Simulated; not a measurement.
An input:

```yaml
crystal:
  lattice:
    - [3.1154968153, 0.0, 0.0]
    - [-1.5577484077, 2.6980993875, 0.0]
    - [0.0, 0.0, 11.0076577613]
  atoms:
    - { symbol: Pr, position: [0.0, 0.0, 1.0], spin: 1.723 }
    - { symbol: Pr, position: [0.0, 0.0, 0.5], spin: 1.723 }
    - { symbol: Pr, position: [0.3333333333, 0.6666666667, 0.75], spin: -1.642 }
    - { symbol: Pr, position: [0.6666666667, 0.3333333333, 0.25], spin: -1.642 }
hamiltonian:
  xc: lda
  pseudopotentials:
    kind: paw
    paw:
      Pr: "pseudopotentials/Pr.paw"
basis:
  ecutwfc: 420
  fft_grid_basis: typed
kpoints:
  mp_grid: { grid: [16, 16, 4], shift: [0, 0, 0] }
magnetization:
  spin_polarized: true
scf:
  occupations: { method: fermi_dirac, width: 0.05 }
output:
  stress: true
```

Output

```
Warning: the record states the generating functional pbe (its physics header spells it `PBE`), which answers neither for hamiltonian.xc's functional nor for the lda family's — results may be inconsistent (PPs are generated against a specific XC)
Warning: where an SCF of this run starts from atoms to list the orders of its open shells, Pr (sites 0, 1, from 0) starts with 2.02 μB on its 4f shell, in the place of the 1.72 μB that the deck gives it: an open f shell starts with all that it can hold by Hund's first rule. To start from spheres of the given moment, type scf.initial_density.shell_occupations: []
Warning: where an SCF of this run starts from atoms to list the orders of its open shells, Pr (sites 2, 3, from 0) starts with -2.02 μB on its 4f shell, in the place of the -1.64 μB that the deck gives it: an open f shell starts with all that it can hold by Hund's first rule. To start from spheres of the given moment, type scf.initial_density.shell_occupations: []
band count auto-derived: 59 (N_el = 52.0; filled up to band 26; 36 by the electrons, moments and atoms)
Engine: dft, x86_64-unknown-linux-gnu
Pseudopotentials: kind: paw
Pseudopotential: Pr, paw, valence charge 13, recommended cutoff 420 eV (normal) 
Functional definition: SPW92
  exchange = slater_x
  correlation = pw_c
Crystal: 4 atoms, lattice volume = 92.529 Å³
Basis set: ecut = 420 eV, 1777 PW (Γ)
Bands: 59, of which v1, the nominal top of the filled ones, is band 26 counted from 1 (25 counted from 0)
Symmetry: 24 space group operations
Space group: P63/mmc (ITA 194), of the structure as read, at distance tolerance 4.5e-5 Å
Magnetic group: BNS 194.263 (UNI 1493), of the structure as read, at distance tolerance 4.5e-5 Å
k-points: 90 of 1024
Non-local potential: Pr, projectors of the file, l = 0: 3, l = 1: 2, l = 2: 2, l = 3: 3
PAW form: soft (Blöchl's): semilocal exchange-correlation on the pseudo side does not see the compensation charge
PAW frozen core: Pr, regenerated for the run's functional, and the local potential with it (the file was generated under x = pbe(κ = 0.804, μ = 0.2195149727645171), c = pbe(β = 0.06672455060314922))
PAW one-centre angular grid: Pr, 590 points (default); XC on 64 Gauss nodes
Initial density: superposition of atomic densities (chi_scale 0.1, normalization cell)
Starting moments: Σ|m| = 6.73 μB on 4 of 4 sites
Initial wavefunctions: pseudopotential atomic-orbital guess
Functional: x = slater, c = lda
SCF iter   1: F=—  HF=-27009.354249 eV  |F-HF|=—  |Δ(HF+E_count)|=         —  Δρ=6.46e-2 (↑6.12e-2 ↓6.46e-2)  dr2=3.89e0  dr2_m=2.49e0  M=0.171 μB ∫|m|=5.534 μB  β_m=0.30  ethr=3.10e-3  ⟨swp⟩=4.3  Hψ=34455  notcnv=0  defer=184
Mixer restart at iter 1: flushing history
spin=Collinear: Kerker preconditioning applied to the charge; magnetization (m = ρ↑ − ρ↓) channel mixes plain (no charge-response kernel on spin).
SCF iter   2: F=—  HF=-27008.375520 eV  |F-HF|=—  |Δ(HF+E_count)|=   9.79e-1  Δρ=3.53e-2 (↑3.40e-2 ↓3.53e-2)  dr2=1.29e0  dr2_m=7.42e-1  M=0.112 μB ∫|m|=6.146 μB  β_m=0.46  ethr=3.10e-3  ⟨swp⟩=3.9  Hψ=23819  notcnv=0  defer=833
SCF iter   3: F=—  HF=-27007.961310 eV  |F-HF|=—  |Δ(HF+E_count)|=   4.14e-1  Δρ=1.05e-2 (↑1.04e-2 ↓1.05e-2)  dr2=2.67e-2  dr2_m=8.62e-2  M=0.051 μB ∫|m|=6.917 μB  β_m=0.73  ethr=2.47e-3  ⟨swp⟩=2.4  Hψ=20676  notcnv=0  defer=833
SCF iter   4: F=—  HF=-27008.175094 eV  |F-HF|=—  |Δ(HF+E_count)|=   2.14e-1  Δρ=8.14e-3 (↑7.64e-3 ↓8.14e-3)  dr2=4.30e-2  dr2_m=3.92e-2  M=0.034 μB ∫|m|=7.371 μB  β_m=0.87  ethr=5.14e-5  ⟨swp⟩=3.0  Hψ=24707  notcnv=0  defer=1082
SCF iter   5: F=—  HF=-27008.331406 eV  |F-HF|=—  |Δ(HF+E_count)|=   1.56e-1  Δρ=4.76e-3 (↑4.62e-3 ↓4.76e-3)  dr2=2.39e-2  dr2_m=1.25e-2  M=0.035 μB ∫|m|=7.652 μB  β_m=0.93  ethr=5.14e-5  ⟨swp⟩=3.0  Hψ=23111  notcnv=0  defer=1082
SCF iter   6: F=—  HF=-27008.389602 eV  |F-HF|=—  |Δ(HF+E_count)|=   5.82e-2  Δρ=3.42e-4 (↑3.42e-4 ↓3.20e-4)  dr2=2.41e-4  dr2_m=2.58e-5  M=0.045 μB ∫|m|=7.863 μB  β_m=0.97  ethr=4.60e-5  ⟨swp⟩=3.0  Hψ=23555  notcnv=0  defer=1078
SCF iter   7: F=—  HF=-27008.390149 eV  |F-HF|=—  |Δ(HF+E_count)|=   5.48e-4  Δρ=2.21e-4 (↑2.21e-4 ↓1.23e-4)  dr2=6.36e-5  dr2_m=1.45e-5  M=0.049 μB ∫|m|=7.898 μB  β_m=0.97  ethr=4.63e-7  ⟨swp⟩=2.2  Hψ=17847  notcnv=0  defer=1013
SCF iter   8: F=—  HF=-27008.390199 eV  |F-HF|=—  |Δ(HF+E_count)|=   4.95e-5  Δρ=6.95e-5 (↑4.56e-5 ↓6.95e-5)  dr2=2.79e-6  dr2_m=2.24e-6  M=0.050 μB ∫|m|=7.903 μB  β_m=0.93  ethr=1.22e-7  ⟨swp⟩=2.0  Hψ=16094  notcnv=0  defer=1013
SCF iter   9: F=—  HF=-27008.390206 eV  |F-HF|=—  |Δ(HF+E_count)|=   6.71e-6  Δρ=1.87e-5 (↑1.39e-5 ↓1.87e-5)  dr2=6.87e-7  dr2_m=1.34e-7  M=0.051 μB ∫|m|=7.906 μB  β_m=0.79  ethr=5.36e-9  ⟨swp⟩=2.0  Hψ=16590  notcnv=0  defer=1013
SCF iter  10: F=—  HF=-27008.390205 eV  |F-HF|=—  |Δ(HF+E_count)|=   2.68e-7  Δρ=1.06e-5 (↑2.95e-6 ↓1.06e-5)  dr2=1.18e-7  dr2_m=2.49e-8  M=0.051 μB ∫|m|=7.907 μB  β_m=0.89  ethr=1.32e-9  ⟨swp⟩=2.0  Hψ=15120  notcnv=0  defer=1013
SCF iter  11: F=—  HF=-27008.390206 eV  |F-HF|=—  |Δ(HF+E_count)|=   3.46e-7  Δρ=3.74e-6 (↑8.97e-7 ↓3.74e-6)  dr2=1.24e-8  dr2_m=3.89e-9  M=0.051 μB ∫|m|=7.907 μB  β_m=0.95  ethr=2.27e-10  ⟨swp⟩=2.0  Hψ=16392  notcnv=0  defer=1013
SCF iter  12: F=—  HF=-27008.390206 eV  |F-HF|=—  |Δ(HF+E_count)|=   2.33e-8  Δρ=9.67e-7 (↑9.67e-7 ↓2.39e-7)  dr2=1.01e-9  dr2_m=2.42e-10  M=0.051 μB ∫|m|=7.906 μB  β_m=0.97  ethr=2.38e-11  ⟨swp⟩=2.0  Hψ=16529  notcnv=0  defer=1013
SCF iter  13: F=—  HF=-27008.390206 eV  |F-HF|=—  |Δ(HF+E_count)|=   1.14e-9  Δρ=1.88e-7 (↑1.88e-7 ↓8.02e-8)  dr2=6.33e-11  dr2_m=7.47e-12  M=0.051 μB ∫|m|=7.906 μB  β_m=0.99  ethr=1.94e-12  ⟨swp⟩=2.0  Hψ=15768  notcnv=0  defer=1013
SCF iter  14: F=-27008.390206 eV  HF=-27008.390206 eV  |F-HF|=6.84e-9  |Δ(HF+E_count)|=  1.38e-10  Δρ=1.47e-6 (↑1.41e-6 ↓1.47e-6)  dr2=6.79e-9  dr2_m=8.03e-10  M=0.052 μB ∫|m|=7.906 μB  ethr=1.00e-12  ⟨swp⟩=1.0  Hψ=25846  notcnv=0
SCF 1 converged in 14 iterations: F = -27008.390206 eV  dr2 = 6.79e-9
SCF converged after 14 iterations
Magnetization: 0.0515 μB (26.0258 up, 25.9742 down)
Absolute magnetization: 7.9064 μB (∫|ρ↑−ρ↓|, with the PAW one-centre terms)
Spin contamination: 2.8137 ħ² per cell (⟨S²⟩ above its minimum at these occupations)
Per-site moments (μB) at R_I (Å): [(1.8525965506532043, 1.2851424363209394), (1.8525965506532052, 1.2851424363209394), (-1.8247888949695246, 1.2851424363209394), (-1.8247888949695237, 1.2851424363209394)]
Free energy (F): -27008.390206 eV
Harris-Foulkes:  -27008.390206 eV  (|F-HF|=6.84e-9)
Internal energy: -27008.168637 eV  (E = F + TS)
E sigma→0 (E₀):  -27008.279422 eV
Entropy (-TS):   -0.221568 eV (-55.392 meV/atom)
Fermi energy:    18.250864 eV
--- Per-component energies (eV) ---
  E_band       = 232.213608
  E_kinetic    = 1413.896045
  E_local      = -1583.010149  (includes V_loc(G=0)·N_el)
  E_nonlocal   = 258.032138
  E_hartree    = 581.113132
  E_xc         = -902.698267
  E_vxc        = -999.963402  (∫ρ·V_xc dr)
  E_paw        = -21848.805619  (= ΣΔE_a)
  E_vpaw       = -18.967346  (= ΣTr[D̂ρ^β])
  E_aug_tail   = -0.000001  (compensation charges beyond the density's cutoff)
  E_ewald      = -4928.977888
  E_core_change = 2.281971  (= ΣΔE_core)
  E_smearing   = -0.221568  (= −TS)
  E_closure    = 0.000000  (closes the sum)
  Σ components = -27008.390206   (vs F -27008.390206, Δ=0.00e0)
--- Stress (GPa, compression-positive) ---
       -2.473517      -0.000000      -0.000000
        0.000000      -2.473517       0.000000
       -0.000000       0.000000      -2.838629
  P = ⅓ Tr σ = -2.5952 GPa (-25.952 kbar)
```

With an open f shell the SCF can settle in more than one state.

The run behind this (4 atoms in its input) took 38 s of wall time on 4 threads (processor not recorded). The program was a development build.
